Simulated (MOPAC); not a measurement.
# PM7 on BP: a test of settings

Which settings matter? One reference run, then one change at a time; some changes are unwise on purpose.

Computed with MOPAC 23.2.5 (PM7, atoms fixed, no spin polarisation, unless a step's input says otherwise).

## 1. The system as given

It takes space group P6_3mc (No. 186, hexagonal). The conventional cell has a = 3.191 Å, b = 3.191 Å, c = 5.295 Å, α = 90.00°, β = 90.00°, γ = 120.00°. B (site symmetry 3m) has 4 P at 1.96 to 1.98 Å as nearest neighbours. P (site symmetry 3m) has 4 B at 1.96 to 1.98 Å as nearest neighbours.

Structure file:

```cif
data_structure
_symmetry_space_group_name_H-M 'P 1'
_symmetry_Int_Tables_number 1
_cell_length_a 3.1908
_cell_length_b 3.1908
_cell_length_c 5.2954
_cell_angle_alpha 90.000
_cell_angle_beta 90.000
_cell_angle_gamma 120.000
_cell_volume 46.69
loop_
_atom_site_label
_atom_site_type_symbol
_atom_site_fract_x
_atom_site_fract_y
_atom_site_fract_z
_atom_site_occupancy
B1 B 0.33333 0.66667 0.00043 1
B2 B 0.66667 0.33333 0.50043 1
P1 P 0.33333 0.66667 0.37457 1
P2 P 0.66667 0.33333 0.87457 1
```

The structure type (wurtzite) is imposed and need not be the compound's stable one.

## 2. The reference run

The gap of PM6 and PM7 is a difference of Hartree-Fock-like orbital energies, with no screening; it often comes out too large, and it hangs on the parameters.

The input, run.mop:

```
PM7 1SCF GRADIENTS AUX(PRECISION=6) THREADS=1
crystal as a cluster of 3x3x2 conventional cells

B -0.000000 1 1.842217 1 0.002278 1
B 1.595407 1 0.921108 1 2.649964 1
P -0.000000 1 1.842217 1 1.983486 1
P 1.595407 1 0.921108 1 4.631172 1
B -0.000000 1 1.842217 1 5.297650 1
B 1.595407 1 0.921108 1 7.945335 1
P -0.000000 1 1.842217 1 7.278858 1
P 1.595407 1 0.921108 1 9.926544 1
B -1.595407 1 4.605542 1 0.002278 1
B -0.000000 1 3.684434 1 2.649964 1
P -1.595407 1 4.605542 1 1.983486 1
P -0.000000 1 3.684434 1 4.631172 1
B -1.595407 1 4.605542 1 5.297650 1
B -0.000000 1 3.684434 1 7.945335 1
P -1.595407 1 4.605542 1 7.278858 1
P -0.000000 1 3.684434 1 9.926544 1
B -3.190813 1 7.368867 1 0.002278 1
B -1.595407 1 6.447759 1 2.649964 1
P -3.190813 1 7.368867 1 1.983486 1
P -1.595407 1 6.447759 1 4.631172 1
B -3.190813 1 7.368867 1 5.297650 1
B -1.595407 1 6.447759 1 7.945335 1
P -3.190813 1 7.368867 1 7.278858 1
P -1.595407 1 6.447759 1 9.926544 1
B 3.190813 1 1.842217 1 0.002278 1
B 4.786220 1 0.921108 1 2.649964 1
P 3.190813 1 1.842217 1 1.983486 1
P 4.786220 1 0.921108 1 4.631172 1
B 3.190813 1 1.842217 1 5.297650 1
B 4.786220 1 0.921108 1 7.945335 1
P 3.190813 1 1.842217 1 7.278858 1
P 4.786220 1 0.921108 1 9.926544 1
B 1.595407 1 4.605542 1 0.002278 1
B 3.190813 1 3.684434 1 2.649964 1
P 1.595407 1 4.605542 1 1.983486 1
P 3.190813 1 3.684434 1 4.631172 1
B 1.595407 1 4.605542 1 5.297650 1
B 3.190813 1 3.684434 1 7.945335 1
P 1.595407 1 4.605542 1 7.278858 1
P 3.190813 1 3.684434 1 9.926544 1
B 0.000000 1 7.368867 1 0.002278 1
B 1.595407 1 6.447759 1 2.649964 1
P 0.000000 1 7.368867 1 1.983486 1
P 1.595407 1 6.447759 1 4.631172 1
B 0.000000 1 7.368867 1 5.297650 1
B 1.595407 1 6.447759 1 7.945335 1
P 0.000000 1 7.368867 1 7.278858 1
P 1.595407 1 6.447759 1 9.926544 1
B 6.381626 1 1.842217 1 0.002278 1
B 7.977033 1 0.921108 1 2.649964 1
P 6.381626 1 1.842217 1 1.983486 1
P 7.977033 1 0.921108 1 4.631172 1
B 6.381626 1 1.842217 1 5.297650 1
B 7.977033 1 0.921108 1 7.945335 1
P 6.381626 1 1.842217 1 7.278858 1
P 7.977033 1 0.921108 1 9.926544 1
B 4.786220 1 4.605542 1 0.002278 1
B 6.381626 1 3.684434 1 2.649964 1
P 4.786220 1 4.605542 1 1.983486 1
P 6.381626 1 3.684434 1 4.631172 1
B 4.786220 1 4.605542 1 5.297650 1
B 6.381626 1 3.684434 1 7.945335 1
P 4.786220 1 4.605542 1 7.278858 1
P 6.381626 1 3.684434 1 9.926544 1
B 3.190813 1 7.368867 1 0.002278 1
B 4.786220 1 6.447759 1 2.649964 1
P 3.190813 1 7.368867 1 1.983486 1
P 4.786220 1 6.447759 1 4.631172 1
B 3.190813 1 7.368867 1 5.297650 1
B 4.786220 1 6.447759 1 7.945335 1
P 3.190813 1 7.368867 1 7.278858 1
P 4.786220 1 6.447759 1 9.926544 1
Tv 9.572439 1 0.000000 1 0.000000 1
Tv -4.786220 1 8.289976 1 0.000000 1
Tv 0.000000 1 0.000000 1 10.590743 1
```

The run is started by

```bash
$ mopac run.mop
```

The log of the run (excerpt; [...] marks lines left out):

```text
[...]
           Empirical Formula: B36 P36  =    72 atoms
[...]
     SCF FIELD WAS ACHIEVED
[...]
                                                       MOPAC v23.2.5 Linux
          FINAL HEAT OF FORMATION =        356.74168 KCAL/MOL =    1492.60719 KJ/MOL
          H.o.F. per unit cell    =          9.90949 KCAL, for 36 unit cells, unit cell = B1 P1
          GRADIENT NORM           =       1953.70946          =       230.24688 PER ATOM
          IONIZATION POTENTIAL    =          5.060099 EV
          HOMO LUMO ENERGIES (EV) =         -5.060  0.608
          NO. OF FILLED LEVELS    =        144
          MOLECULAR WEIGHT        =       1504.2154         POINT GROUP:  Cs
          VOLUME OF UNIT CELL     =        840.431 CUBIC ANGSTROMS
          DENSITY                 =          2.972 GRAMS/CC
                              A   =          9.572 ANGSTROMS
                              B   =          9.572 ANGSTROMS
                              C   =         10.591 ANGSTROMS
[...]
                             CARTESIAN COORDINATES
   1    B       -0.000000000     1.842217000     0.002278000
   2    B        1.595407000     0.921108000     2.649964000
   3    P       -0.000000000     1.842217000     1.983486000
   4    P        1.595407000     0.921108000     4.631172000
   5    B       -0.000000000     1.842217000     5.297650000
   6    B        1.595407000     0.921108000     7.945335000
   7    P       -0.000000000     1.842217000     7.278858000
   8    P        1.595407000     0.921108000     9.926544000
   9    B       -1.595407000     4.605542000     0.002278000
  10    B       -0.000000000     3.684434000     2.649964000
  11    P       -1.595407000     4.605542000     1.983486000
  12    P       -0.000000000     3.684434000     4.631172000
  13    B       -1.595407000     4.605542000     5.297650000
[...]
              NET ATOMIC CHARGES AND DIPOLE CONTRIBUTIONS
  ATOM NO.   TYPE          CHARGE      No. of ELECS.   s-Pop       p-Pop       d-Pop
    1          B          -0.017270        3.0173     0.49250     2.52478
    2          B          -0.017037        3.0170     0.49257     2.52447
    3          P           0.016420        4.9836     1.51917     3.24984     0.21457
    4          P           0.016453        4.9835     1.51919     3.24979     0.21457
    5          B          -0.017272        3.0173     0.49249     2.52478
    6          B          -0.017084        3.0171     0.49254     2.52455
    7          P           0.016519        4.9835     1.51919     3.24973     0.21457
    8          P           0.016409        4.9836     1.51916     3.24985     0.21458
    9          B          -0.016163        3.0162     0.49270     2.52346
   10          B          -0.017273        3.0173     0.49252     2.52476
   11          P           0.016875        4.9831     1.51914     3.24938     0.21460
   12          P           0.016589        4.9834     1.51918     3.24966     0.21457
[...]
 * JOB ENDED NORMALLY *
[...]
```

Wall time 18 s (1 thread of Arm Neoverse N1, shared host); peak memory 0.064 GiB.

Gap 5.67 eV. The 72 atoms of the cluster fold only a few k-points onto the zone centre, so gap and energy may not be converged in the cluster's size.

## 3. Change: method = PM6-D3H4

Changes to run.mop since step 2:

```diff
@@ -1,2 +1,2 @@
-PM7 1SCF GRADIENTS AUX(PRECISION=6) THREADS=1
+PM6-D3H4 1SCF GRADIENTS AUX(PRECISION=6) THREADS=1
 crystal as a cluster of 3x3x2 conventional cells
```

The run is started by

```bash
$ mopac run.mop
```

The log of the run (excerpt; [...] marks lines left out):

```text
[...]
           Empirical Formula: B36 P36  =    72 atoms
[...]
     SCF FIELD WAS ACHIEVED
[...]
                                                       MOPAC v23.2.5 Linux
          FINAL HEAT OF FORMATION =        348.50356 KCAL/MOL =    1458.13889 KJ/MOL
          H.o.F. per unit cell    =          9.68065 KCAL, for 36 unit cells, unit cell = B1 P1
          GRADIENT NORM           =        726.25672          =       85.59018 PER ATOM
          IONIZATION POTENTIAL    =          8.838096 EV
          HOMO LUMO ENERGIES (EV) =         -8.838 -1.195
          NO. OF FILLED LEVELS    =        144
          MOLECULAR WEIGHT        =       1504.2154         POINT GROUP:  Cs
          VOLUME OF UNIT CELL     =        840.431 CUBIC ANGSTROMS
          DENSITY                 =          2.972 GRAMS/CC
                              A   =          9.572 ANGSTROMS
                              B   =          9.572 ANGSTROMS
                              C   =         10.591 ANGSTROMS
[...]
              NET ATOMIC CHARGES AND DIPOLE CONTRIBUTIONS
  ATOM NO.   TYPE          CHARGE      No. of ELECS.   s-Pop       p-Pop       d-Pop
    1          B          -1.104494        4.1045     1.10914     2.99535
    2          B          -1.103998        4.1040     1.10921     2.99479
    3          P           1.103550        3.8964     1.17392     2.64843     0.07410
    4          P           1.103279        3.8967     1.17411     2.64852     0.07409
    5          B          -1.104490        4.1045     1.10907     2.99542
    6          B          -1.104038        4.1040     1.10916     2.99488
    7          P           1.103571        3.8964     1.17408     2.64826     0.07409
    8          P           1.103254        3.8967     1.17405     2.64860     0.07409
    9          B          -1.101875        4.1019     1.10944     2.99243
   10          B          -1.104598        4.1046     1.10910     2.99550
   11          P           1.103195        3.8968     1.17419     2.64852     0.07410
   12          P           1.103209        3.8968     1.17407     2.64863     0.07409
[...]
 * JOB ENDED NORMALLY *
[...]
```

Wall time 27 s (1 thread of Arm Neoverse N1, shared host); peak memory 0.07 GiB.

Totals of another method or basis aren't compared here.

## 4. Change: method = MNDO

Changes to run.mop since step 3:

```diff
@@ -1,2 +1,2 @@
-PM6-D3H4 1SCF GRADIENTS AUX(PRECISION=6) THREADS=1
+MNDO 1SCF GRADIENTS AUX(PRECISION=6) THREADS=1
 crystal as a cluster of 3x3x2 conventional cells
```

The run is started by

```bash
$ mopac run.mop
```

The log of the run (excerpt; [...] marks lines left out):

```text
[...]
           Empirical Formula: B36 P36  =    72 atoms
[...]
     SCF FIELD WAS ACHIEVED
[...]
                                                       MOPAC v23.2.5 Linux
          FINAL HEAT OF FORMATION =       -922.69042 KCAL/MOL =   -3860.53674 KJ/MOL
          H.o.F. per unit cell    =        -25.63029 KCAL, for 36 unit cells, unit cell = B1 P1
          GRADIENT NORM           =        702.23019          =       82.75863 PER ATOM
          IONIZATION POTENTIAL    =          8.972334 EV
          HOMO LUMO ENERGIES (EV) =         -8.972 -3.806
          NO. OF FILLED LEVELS    =        144
          MOLECULAR WEIGHT        =       1504.2154         POINT GROUP:  Cs
          VOLUME OF UNIT CELL     =        840.431 CUBIC ANGSTROMS
          DENSITY                 =          2.972 GRAMS/CC
                              A   =          9.572 ANGSTROMS
                              B   =          9.572 ANGSTROMS
                              C   =         10.591 ANGSTROMS
[...]
              NET ATOMIC CHARGES AND DIPOLE CONTRIBUTIONS
  ATOM NO.   TYPE          CHARGE      No. of ELECS.   s-Pop       p-Pop
    1          B           0.158869        2.8411     1.19647     1.64466
    2          B           0.158095        2.8419     1.19640     1.64551
    3          P          -0.159432        5.1594     1.52044     3.63899
    4          P          -0.158926        5.1589     1.52054     3.63839
    5          B           0.158838        2.8412     1.19613     1.64503
    6          B           0.158316        2.8417     1.19650     1.64518
    7          P          -0.159912        5.1599     1.52045     3.63946
    8          P          -0.158997        5.1590     1.52066     3.63834
    9          B           0.157587        2.8424     1.19711     1.64530
   10          B           0.157925        2.8421     1.19638     1.64570
   11          P          -0.155691        5.1557     1.52124     3.63445
   12          P          -0.159918        5.1599     1.52033     3.63959
[...]
 * JOB ENDED NORMALLY *
[...]
```

Run time: 5.5 s. Hardware: 1 thread of Arm Neoverse N1, shared host; peak memory 0.028 GiB.

Totals of another method or basis aren't compared here.

## 5. Change: method = MNDOD

Changes to run.mop since step 4:

```diff
@@ -1,2 +1,2 @@
-MNDO 1SCF GRADIENTS AUX(PRECISION=6) THREADS=1
+MNDOD 1SCF GRADIENTS AUX(PRECISION=6) THREADS=1
 crystal as a cluster of 3x3x2 conventional cells
```

The run is started by

```bash
$ mopac run.mop
```

The log of the run (excerpt; [...] marks lines left out):

```text
[...]
           Empirical Formula: B36 P36  =    72 atoms
[...]
     SCF FIELD WAS ACHIEVED
[...]
                                                       MOPAC v23.2.5 Linux
          FINAL HEAT OF FORMATION =      -3157.27220 KCAL/MOL =  -13210.02687 KJ/MOL
          H.o.F. per unit cell    =        -87.70201 KCAL, for 36 unit cells, unit cell = B1 P1
          GRADIENT NORM           =       1338.31464          =       157.72190 PER ATOM
          IONIZATION POTENTIAL    =         11.203748 EV
          HOMO LUMO ENERGIES (EV) =        -11.204 -3.278
          NO. OF FILLED LEVELS    =        144
          MOLECULAR WEIGHT        =       1504.2154         POINT GROUP:  Cs
          VOLUME OF UNIT CELL     =        840.431 CUBIC ANGSTROMS
          DENSITY                 =          2.972 GRAMS/CC
                              A   =          9.572 ANGSTROMS
                              B   =          9.572 ANGSTROMS
                              C   =         10.591 ANGSTROMS
[...]
              NET ATOMIC CHARGES AND DIPOLE CONTRIBUTIONS
  ATOM NO.   TYPE          CHARGE      No. of ELECS.   s-Pop       p-Pop       d-Pop
    1          B          -1.652195        4.6522     1.36531     3.28689
    2          B          -1.651800        4.6518     1.36538     3.28642
    3          P           1.651605        3.3484     0.98658     2.03924     0.32258
    4          P           1.651203        3.3488     0.98674     2.03953     0.32252
    5          B          -1.652432        4.6524     1.36526     3.28717
    6          B          -1.651842        4.6518     1.36534     3.28650
    7          P           1.651725        3.3483     0.98669     2.03908     0.32251
    8          P           1.651058        3.3489     0.98675     2.03962     0.32258
    9          B          -1.649359        4.6494     1.36555     3.28381
   10          B          -1.652350        4.6524     1.36529     3.28706
   11          P           1.650600        3.3494     0.98699     2.03980     0.32261
   12          P           1.651139        3.3489     0.98671     2.03962     0.32253
[...]
 * JOB ENDED NORMALLY *
[...]
```

Wall time 30 s (1 thread of Arm Neoverse N1, shared host); peak memory 0.064 GiB.

Totals of another method or basis aren't compared here.

## 6. Change: method = PM6-ORG

Changes to run.mop since step 5:

```diff
@@ -1,2 +1,2 @@
-MNDOD 1SCF GRADIENTS AUX(PRECISION=6) THREADS=1
+PM6-ORG 1SCF GRADIENTS AUX(PRECISION=6) THREADS=1
 crystal as a cluster of 3x3x2 conventional cells
```

The run is started by

```bash
$ mopac run.mop
```

The log of the run:

```text
[... start of the log left out ...]
    60         P          6.3816      3.6844      4.6312
    61         B          4.7862      4.6055      5.2976
    62         B          6.3816      3.6844      7.9453
    63         P          4.7862      4.6055      7.2789
    64         P          6.3816      3.6844      9.9265
    65         B          3.1908      7.3689      0.0023
    66         B          4.7862      6.4478      2.6500
    67         P          3.1908      7.3689      1.9835
    68         P          4.7862      6.4478      4.6312
    69         B          3.1908      7.3689      5.2976
    70         B          4.7862      6.4478      7.9453
    71         P          3.1908      7.3689      7.2789
    72         P          4.7862      6.4478      9.9265

          DATA ARE NOT AVAILABLE FOR ELEMENT NO.  5

          Parameters for some elements are missing

           Empirical Formula: B36 P36  =    72 atoms

 ******************************************************************************
 *                                                                            *
 *     Error and normal termination messages reported in this calculation     *
 *                                                                            *
 * Parameters for some elements are missing                                   *
 * JOB ENDED NORMALLY                                                         *
 *                                                                            *
 ******************************************************************************

 TOTAL JOB TIME:             0.01 SECONDS

 == MOPAC DONE ==
```

It took 0.06 s on 1 thread of Arm Neoverse N1, shared host; peak memory 0.014 GiB.

The program refused the job: «Parameters for some elements are missing».

## 7. Change: SCFCRT = 1e-2

Changes to run.mop since step 6:

```diff
@@ -1,2 +1,2 @@
-PM6-ORG 1SCF GRADIENTS AUX(PRECISION=6) THREADS=1
+PM7 1SCF SCFCRT=1.D-2 GRADIENTS AUX(PRECISION=6) THREADS=1
 crystal as a cluster of 3x3x2 conventional cells
```

The run is started by

```bash
$ mopac run.mop
```

The log of the run (excerpt; [...] marks lines left out):

```text
[...]
           Empirical Formula: B36 P36  =    72 atoms
[...]
     SCF FIELD WAS ACHIEVED
[...]
                                                       MOPAC v23.2.5 Linux
          FINAL HEAT OF FORMATION =        356.77858 KCAL/MOL =    1492.76157 KJ/MOL
          H.o.F. per unit cell    =          9.91052 KCAL, for 36 unit cells, unit cell = B1 P1
          GRADIENT NORM           =       1953.88392          =       230.26744 PER ATOM
          IONIZATION POTENTIAL    =          5.065359 EV
          HOMO LUMO ENERGIES (EV) =         -5.065  0.604
          NO. OF FILLED LEVELS    =        144
          MOLECULAR WEIGHT        =       1504.2154         POINT GROUP:  Cs
          VOLUME OF UNIT CELL     =        840.431 CUBIC ANGSTROMS
          DENSITY                 =          2.972 GRAMS/CC
                              A   =          9.572 ANGSTROMS
                              B   =          9.572 ANGSTROMS
                              C   =         10.591 ANGSTROMS
[...]
              NET ATOMIC CHARGES AND DIPOLE CONTRIBUTIONS
  ATOM NO.   TYPE          CHARGE      No. of ELECS.   s-Pop       p-Pop       d-Pop
    1          B          -0.016809        3.0168     0.49258     2.52422
    2          B          -0.016579        3.0166     0.49266     2.52392
    3          P           0.015950        4.9841     1.51914     3.25035     0.21456
    4          P           0.015984        4.9840     1.51916     3.25030     0.21456
    5          B          -0.016811        3.0168     0.49258     2.52423
    6          B          -0.016625        3.0166     0.49263     2.52400
    7          P           0.016049        4.9840     1.51915     3.25024     0.21456
    8          P           0.015938        4.9841     1.51913     3.25036     0.21457
    9          B          -0.015698        3.0157     0.49279     2.52291
   10          B          -0.016814        3.0168     0.49260     2.52421
   11          P           0.016422        4.9836     1.51911     3.24988     0.21459
   12          P           0.016120        4.9839     1.51915     3.25017     0.21456
[...]
 * JOB ENDED NORMALLY *
[...]
```

It took 18 s on 1 thread of Arm Neoverse N1, shared host; peak memory 0.064 GiB.

Against the reference run the gap moves by 0.00 eV and the energy by 0.0 meV/atom.

## 8. Change: cluster = 1x1x1

The input, run.mop:

```
PM7 1SCF GRADIENTS AUX(PRECISION=6) THREADS=1
crystal as a cluster of 1x1x1 conventional cells

B -0.000000 1 1.842217 1 0.002278 1
B 1.595407 1 0.921108 1 2.649964 1
P -0.000000 1 1.842217 1 1.983486 1
P 1.595407 1 0.921108 1 4.631172 1
Tv 3.190813 1 0.000000 1 0.000000 1
Tv -1.595407 1 2.763325 1 0.000000 1
Tv 0.000000 1 0.000000 1 5.295372 1
```

The run is started by

```bash
$ mopac run.mop
```

The log of the run:

```text
[... start of the log left out ...]
     2         B          1.5954      0.9211      2.6500
     3         P         -0.0000      1.8422      1.9835
     4         P          1.5954      0.9211      4.6312

 General Reference for PM7:
 "Optimization of Parameters for Semiempirical Methods VI: More Modifications to the
 NDDO Approximations and Re-optimization of Parameters", J. J. P. Stewart, J. Mol. Mod., 1:32, 19 (2013)

           Empirical Formula: B2 P2  =     4 atoms

          Translation vector length 1:    3.191 Angstroms
          Translation vector length 2:    3.191 Angstroms
          Translation vector length 3:    5.295 Angstroms

          Distance between faces 2 and 3 is unreasonably small: 2.763 Angstroms, min: 4.000
          Distance between faces 1 and 3 is unreasonably small: 2.763 Angstroms, min: 4.000

          One or more translation vectors are unreasonably small
          To over-ride this safety check, add keyword 'GEO-OK'

 ******************************************************************************
 *                                                                            *
 *     Error and normal termination messages reported in this calculation     *
 *                                                                            *
 * One or more translation vectors are unreasonably small                     *
 * JOB ENDED NORMALLY                                                         *
 *                                                                            *
 ******************************************************************************

 TOTAL JOB TIME:             0.00 SECONDS

 == MOPAC DONE ==
```

Wall time 0.06 s (1 thread of Arm Neoverse N1, shared host); peak memory 0.015 GiB.

The program refused the job.

## 9. Results

| change | ends | gap (eV) | energy (meV/atom) | pressure (GPa) | time |
| --- | --- | --- | --- | --- | --- |
| none | converged | 5.67 | 0 | – | 18 s |
| method = PM6-D3H4 | converged | +1.97 | – | – | 27 s |
| method = MNDO | converged | -0.50 | – | – | 5.5 s |
| method = MNDOD | converged | +2.26 | – | – | 30 s |
| method = PM6-ORG | refused | – | – | – | 0.06 s |
| SCFCRT = 1e-2 | converged | 0.00 | 0.0 | – | 18 s |
| cluster = 1x1x1 | refused | – | – | – | 0.06 s |

The first row holds values, the others changes from it. Keys are the program's: temperature in eV (tblite) or K (CP2K), cutoffs in Ry, CUTOFP in Å. The numerical settings tried leave the energy within 0.5 meV/atom. 2 of the 6 changes gave no result. The changed runs test settings; they are no properties of the crystal.
